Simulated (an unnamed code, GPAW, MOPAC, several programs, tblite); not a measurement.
# Many methods on one cell: PdS2 (1T monolayer)

A free-standing 1T monolayer of PdS2, relaxed with r2SCAN in the unnamed code, was computed with several methods. In-plane lattice: a = 3.513 Å, b = 3.513 Å, γ = 120.0°; thickness between the outer nuclei 2.51 Å. Around Pd lie 6 S at 2.39 Å; around S lie 3 Pd at 2.39 Å. Note: simulated data, non-magnetic, for a generated structure that need not be the stable one.

```
Pd S
1.0
     3.51330    0.00000    0.00000
    -1.75665    3.04261    0.00000
     0.00000    0.00000   29.74127
Pd S
1 2
Direct
  0.00000 0.00000 0.30261
  0.33333 0.66667 0.34482
  0.66667 0.33333 0.26040
```
The sheet repeats along a and b alone.

Gaps and times are for a single point on this cell. Times are rough, from shared hosts (Arm Neoverse N1), and each method has its own mesh and cell size. PM6 (MOPAC), PM7 (MOPAC), GFN1-xTB (tblite), GFN2-xTB (tblite) treat a cluster of cells at its zone centre, which samples few k points: where these miss a band edge, the gap comes out too large for that reason alone. Gaps from k meshes are read at a limited set of points (mesh, symmetry points, PBE's band edges), so each method's own least gap may be somewhat smaller. xTB and the PM methods were fitted mostly to molecules, and can miss a solid's gap by electronvolts. Minimal bases can be far off for gaps. d marks a direct gap, i an indirect one (no mark: not told apart).

| method | kind | gap (eV) | atoms computed | processor time |
| --- | --- | --- | --- | --- |
| GFN1-xTB (tblite) | tight binding | 1.52 | 27 | – |
| GFN2-xTB (tblite) | tight binding | 1.24 | 27 | – |
| light PBE (260 eV and a coarse mesh) | light plane-wave | 1.18 i | 3 | 5 s |
| PBE | semilocal | 1.22 i | 3 | 17 s |
| PM6 (MOPAC) | semi-empirical | 5.06 | 27 | – |
| PM7 (MOPAC) | semi-empirical | 4.09 | 27 | – |
| PBE/single zeta (GPAW) | small basis | 1.04 i | 3 | – |
| r2SCAN | semilocal | 1.38 i | 3 | 49 s |

Against r2SCAN (1.38 eV) and with closed or daggered gaps left aside, the nearest gap at the points sampled is that of GFN2-xTB (tblite) (-0.14 eV) and the farthest that of PM6 (MOPAC) (+3.68 eV). r2SCAN is only a yardstick of convenience: semilocal gaps usually lie below measured ones, which GLLB-SC and hybrids aim to mend.

Runs without a result: GLLB-SC (GPAW) (single point, out of time).

Spin-orbit coupling is left out.
